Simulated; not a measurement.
Computed with DFT PBE, scalar-relativistic, plane waves, PAW. Settings: cutoff 420 eV, Γ-centred meshes spaced at most about 0.3 Å⁻¹, and about 0.25 Å⁻¹ or finer for metals (2π included), Gaussian smearing. Collinear spin in cells that started with moments and kept them past the coarse steps, no spin elsewhere.

Temperature and zero-point effects are left out.

Two forms of Ir3O were relaxed alike.

A. (no spin)

```xyz
4
Lattice="4.3802 0.0000 0.0000 -2.1901 3.7934 0.0000 0.0000 0.0000 3.7298" Properties=species:S:1:pos:R:3 pbc="T T T"
Ir    0.0000    0.0000    1.8649
Ir    0.0000    2.5289    0.0000
Ir    2.1901    1.2645    0.0000
O     0.0000    0.0000    0.0000
```

B. (site moments Ir 0.7 (×3); O 0.9 μB)

```xyz
4
Lattice="3.8399 0.0000 0.0000 0.0000 3.8399 0.0000 0.0000 0.0000 3.7689" Properties=species:S:1:pos:R:3 pbc="T T T"
Ir    1.9200    1.9200    0.0000
Ir    0.0000    1.9200    1.8845
Ir    1.9200    0.0000    1.8845
O     0.0000    0.0000    0.0000
```

**Question.** Which form is favoured at zero pressure, and by what margin per atom?

**Answer.** B is lower, by 98 meV/atom. A has space group P6/mmm (No. 191), 15.5 Å³/atom and no gap on its mesh; B has space group P4/mmm (No. 123), 13.9 Å³/atom and no gap. Counting Ir atoms around O (those within 1.25 times the shortest such distance or 1.15 times the sum of covalent radii; the shortest distance is added where it is long for a bond), A has O 2 and B has O 12 from 2.7 Å. Their magnetic states differ too, which can make part of the margin. The denser one is the lower, and pressure would at first widen the difference. Even the lower one lies +1.19 eV/atom against the reference forms of the elements (uncorrected), so neither is stable at this level. In A, Ir on a site of symmetry 6/mmm is surrounded by 2 O at 1.86 Å; around Ir on a site of symmetry -6m2 lie 3 Ir at 2.53 Å and 3 O at 2.53 Å; O is surrounded by 2 Ir at 1.86 Å and 6 Ir at 2.53 Å. In B, around Ir on a site of symmetry 4/mmm lie 8 Ir at 2.69 Å and 4 O at 2.72 Å; around Ir on a site of symmetry mmm lie 4 O at 2.69 Å and 8 Ir at 2.69–2.72 Å; around O lie 12 Ir at 2.69–2.72 Å. Both come from invented guesses. A third cell relaxed alike, in P-6m2, lies 0.85 eV/atom below the lower of the two.

These runs have no spin–orbit coupling, which can matter for Ir. In P6/mmm an odd number of electrons in the primitive cell allows no gap without spin; a larger cell or a magnetic state could open one. Another magnetic order may lie lower. Cells relaxed within their symmetry can be saddle points.

Time and hardware: 3 of the runs behind this (PBE cell relaxation; inputs of 4 atoms) needed 77 s to 9.7 min of wall time each, on one thread of Arm Neoverse V1. Launch command: `dft run input.yaml --threads 1 --pin off --max-ram 2560MiB --backend cpu --events-out ev --progress --plain --runs-dir out`. The hosts were shared, so the times are rough. The program was a development build.
